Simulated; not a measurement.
**Turning moments in Fe**

We look at Fe: a test cell of our own (not relaxed), with 6 atoms per cell.

```
CELL_PARAMETERS angstrom
2.86600 0.00000 0.00000
0.00000 2.86600 0.00000
0.00000 0.00000 8.59800
ATOMIC_POSITIONS crystal
Fe 0.01310 0.01310 0.01310
Fe 0.51310 0.51310 0.17977
Fe 0.01310 0.01310 0.34643
Fe 0.51310 0.51310 0.51310
Fe 0.01310 0.01310 0.67977
Fe 0.51310 0.51310 0.84643
```

Atoms are numbered from 1 in the order listed.

Theory: DFT, PBE, PAW (an earlier, harder data set), plane waves, scalar-relativistic.

```json
{"Plane-wave cutoff": "844 eV", "k-point mesh": "4×4×2 (Γ-centred)", "Occupations": "Gaussian smearing, 0.1 eV", "Valence electrons": "96"}
```

Site vectors of these older runs were integrated over wider regions than atomic spheres, and need not add up to the total.

The mesh is coarse, so energy differences (and at times their sign) aren't converged.

Spins are non-collinear; moments are vectors (x, y, z) in μB. Without spin–orbit coupling a common rotation of all moments costs nothing, so only their relative directions matter.

By default the program goes on after convergence only on a hint of a lower state. With a search on, the program may also reshape the start on open shells.

A converged state need not be the lowest one of the cell; “lowest” counts the 2 runs made.

```tsv
starting vectors	settings	outcome	final moments	F − F(lowest) (meV/atom)
Fe1 (1.98, 1.25, -0.52), Fe2 (-0.62, -0.90, -2.14), Fe3 (-0.46, -1.88, 1.42), Fe4 (2.00, 1.02, 0.84), Fe5 (0.62, -1.47, 1.79), Fe6 (-1.23, 0.01, -2.06)	default search for lower states	not converged after 100 iterations	-	-
Fe1 (1.98, 1.25, -0.52), Fe2 (-0.62, -0.90, -2.14), Fe3 (-0.46, -1.88, 1.42), Fe4 (2.00, 1.02, 0.84), Fe5 (0.62, -1.47, 1.79), Fe6 (-1.23, 0.01, -2.06)	preconditioner LDOS, default search for lower states	converged in 53 iterations	Fe1 (1.25, -1.52, -0.72), Fe2 (1.25, -1.52, -0.72), Fe3 (1.25, -1.52, -0.72), Fe4 (1.25, -1.52, -0.72), Fe5 (1.25, -1.52, -0.72), Fe6 (1.25, -1.52, -0.72) μB (all parallel)	0.0
```

Of two timed runs behind this (inputs of 6 atoms; 1 unconverged or failed), the shorter lasted 2.4 min of wall time and the longer 4.4 min, on 4 threads (processor not recorded). The program was a development build.
